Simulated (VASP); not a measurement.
**BAs in VASP 6.6.1, single-point calculation**

INCAR

```
IMIX = 1
EDIFF = 1E-7
IBRION = -1
LCHARG = .FALSE.
SIGMA = 0.02
ISIF = 2
AMIX = 0.4
NSW = 0
LREAL = .FALSE.
METAGGA = TPSS
ENCUT = 520
NELM = 81
LASPH = .TRUE.
PREC = Accurate
NBANDS = 11
LWAVE = .FALSE.
ISYM = 0
ISMEAR = -1
```

KPOINTS

```
KPOINTS created by Atomic Simulation Environment
0
Gamma
4 4 4
0 0 0
```

POSCAR

```
B  As
 1.0000000000000000
    -0.0011000000000000    2.3590000000000000    2.3098000000000001
     2.1997000000000000    0.0359000000000000    2.2728000000000002
     2.2275999999999998    2.3498000000000001    0.0081000000000000
 B   As
   1   1
Cartesian
  4.3767347000000001  2.3868268499999998  2.2606614400000002
  2.2304633199999997  2.3654582200000003  2.3436519400000000
```

The recommended PBE PAW datasets give the neutral cell 8 valence electrons.

Command

```
mpirun -np 1 vasp_std
```

OSZICAR

```
N       E                     dE             d eps       ncg     rms          rms(c)
DAV:   1     0.160625884833E+02    0.16063E+02   -0.42394E+03   792   0.742E+02
DAV:   2    -0.117034588739E+02   -0.27766E+02   -0.26474E+02  1218   0.147E+02
DAV:   3    -0.126669734350E+02   -0.96351E+00   -0.94533E+00  1057   0.245E+01
DAV:   4    -0.126735054814E+02   -0.65320E-02   -0.64952E-02  1048   0.244E+00
DAV:   5    -0.126735278122E+02   -0.22331E-04   -0.22330E-04  1040   0.131E-01    0.394E+00
DAV:   6    -0.185084586225E+02   -0.58349E+01   -0.11657E+01   792   0.399E+01    0.248E+00
DAV:   7    -0.184894612188E+02    0.18997E-01   -0.22455E-01   995   0.288E+00    0.104E+00
DAV:   8    -0.184887925678E+02    0.66865E-03   -0.10959E-02   876   0.620E-01    0.625E-01
DAV:   9    -0.184891527204E+02   -0.36015E-03   -0.97418E-04   948   0.187E-01    0.384E-01
DAV:  10    -0.184894527174E+02   -0.30000E-03   -0.21188E-04   867   0.106E-01    0.239E-01
DAV:  11    -0.184896194798E+02   -0.16676E-03   -0.69328E-05   891   0.689E-02    0.149E-01
DAV:  12    -0.184897032808E+02   -0.83801E-04   -0.26269E-05   849   0.444E-02    0.933E-02
DAV:  13    -0.184897436964E+02   -0.40416E-04   -0.10442E-05   867   0.288E-02    0.585E-02
DAV:  14    -0.184897628585E+02   -0.19162E-04   -0.42528E-06   864   0.188E-02    0.367E-02
DAV:  15    -0.184897719161E+02   -0.90576E-05   -0.17622E-06   846   0.123E-02    0.231E-02
DAV:  16    -0.184897762265E+02   -0.43104E-05   -0.73911E-07   861   0.806E-03    0.145E-02
DAV:  17    -0.184897783087E+02   -0.20822E-05   -0.31271E-07   876   0.529E-03    0.914E-03
DAV:  18    -0.184897793345E+02   -0.10258E-05   -0.13295E-07   774   0.348E-03    0.577E-03
DAV:  19    -0.184897798522E+02   -0.51765E-06   -0.56801E-08   465   0.230E-03    0.364E-03
DAV:  20    -0.184897801215E+02   -0.26928E-06   -0.25387E-08   459   0.157E-03    0.231E-03
DAV:  21    -0.184897802647E+02   -0.14329E-06   -0.10479E-08   459   0.101E-03    0.146E-03
DAV:  22    -0.184897803443E+02   -0.79538E-07   -0.45133E-09   459   0.666E-04
   1 F= -.18489780E+02 E0= -.18487912E+02  d E =-.373581E-02
```

From OUTCAR

```
k-points           NKPTS =     36   k-points in BZ     NKDIM =     36   number of bands    NBANDS=     11

   NELECT =       8.0000    total number of electrons

   dimension x,y,z NGX =    28 NGY =   24 NGZ =   24
   dimension x,y,z NGXF=    56 NGYF=   48 NGZF=   48

  energy-cutoff  :      520.00
  volume of cell :       23.66
      direct lattice vectors                 reciprocal lattice vectors
    -0.001100000  2.359000000  2.309800000    -0.225697183  0.213218562  0.215070199
     2.199700000  0.035900000  2.272800000     0.228576353 -0.217455304  0.222196076
     2.227600000  2.349800000  0.008100000     0.223088673  0.214837032 -0.219306936

 k-points in reciprocal lattice and weights: KPOINTS created by Atomic Simulation Env
   0.00000000  0.00000000  0.00000000       0.016
   0.25000000  0.00000000 -0.00000000       0.031
   0.50000000  0.00000000 -0.00000000       0.016
   0.00000000  0.25000000  0.00000000       0.031
   0.25000000  0.25000000 -0.00000000       0.031
   0.50000000  0.25000000  0.00000000       0.031
  -0.25000000  0.25000000 -0.00000000       0.031
   0.00000000  0.50000000  0.00000000       0.016
   ...

 E-fermi :   7.6724

 k-point     1 :       0.0000    0.0000    0.0000
  band No.  band energies     occupation
      1      -8.7509      2.00000
      2       7.1144      2.00000
      3       7.7719      0.01371
      4       8.3599      0.00000
      5      11.6873      0.00000
      6      14.3720      0.00000
      7      15.3304      0.00000
      8      16.3778      0.00000
      9      16.6325      0.00000
     10      17.2052      0.00000
     11      17.5968      0.00000

 k-point     2 :       0.2500    0.0000   -0.0000
  band No.  band energies     occupation
      1      -7.5412      2.00000
      2       2.3645      2.00000
      3       7.6551      1.40741
      4       8.0414      0.00000
      5      11.6087      0.00000
      6      12.1886      0.00000
      7      13.0846      0.00000
      8      14.6946      0.00000
      9      17.9559      0.00000
     10      19.0286      0.00000
     11      19.6532      0.00000

 k-point     3 :       0.5000    0.0000   -0.0000
  band No.  band energies     occupation
      1      -4.8627      2.00000
      2      -2.4524      2.00000
      3       8.4823      0.00000
      4       8.4960      0.00000
      5       9.4748      0.00000
      6       9.6696      0.00000
      7      12.3602      0.00000
      8      13.5468      0.00000
      9      21.5879      0.00000
     10      24.3262      0.00000
     11      25.1181      0.00000

 k-point     4 :       0.0000    0.2500    0.0000
  band No.  band energies     occupation
      1      -7.4843      2.00000
      2       2.7804      2.00000
      3       7.4454      1.99998
      4       7.6958      0.47393
      5      11.3929      0.00000
      6      12.2101      0.00000
      7      12.5235      0.00000
      8      14.4293      0.00000
      9      18.1546      0.00000
     10      19.1831      0.00000
     11      19.2779      0.00000

 k-point     5 :       0.2500    0.2500   -0.0000
  band No.  band energies     occupation
      1      -7.1194      2.00000
      2       4.7758      2.00000
      3       5.1038      2.00000
      4       5.8813      2.00000
      5       7.0820      2.00000
      6      12.8195      0.00000
      7      15.8510      0.00000
      8      16.6141      0.00000
      9      18.2487      0.00000
     10      22.1051      0.00000
     11      22.4893      0.00000

 ...

  Total       -0.1359862      3.3699807      0.1470499      0.4286002     -0.1912380     -1.0174680
  in kB       -9.2079549    228.1895001      9.9571051     29.0215499    -12.9491819    -68.8952096
  external PRESSURE =      76.3128834 kB  Pullay stress =       0.0000000 kB

 POSITION                                       TOTAL-FORCE (eV/Angst)
 -----------------------------------------------------------------------------------
      4.37673      2.38683      2.26066         0.306677      0.025698      0.110549
      2.23046      2.36546      2.34365        -0.306677     -0.025698     -0.110549
 -----------------------------------------------------------------------------------
    total drift:                               -0.000033     -0.000013     -0.000026

  FREE ENERGIE OF THE ION-ELECTRON SYSTEM (eV)
  ---------------------------------------------------
  free  energy   TOTEN  =       -18.4897803443 eV

  energy  without entropy=      -18.4860445385  energy(sigma->0) =      -18.48791244
```

It converged. Results: gap between bands v and c on the k mesh -4.87 eV (bands overlap: a metal); least direct gap on the k mesh 0.12 eV; pressure 7.6 GPa; largest force 0.33 eV/Å. Band v is the last that the valence electrons fill when counted band by band, and c is the next.

On sound settings PBEsol gives a gap of -5.30 eV on its mesh and a pressure of 2.8 GPa for the intended cell.

The run took about 63 s on one core of a shared host (Intel Xeon Platinum 8488C) and held 0.15 GiB at most.
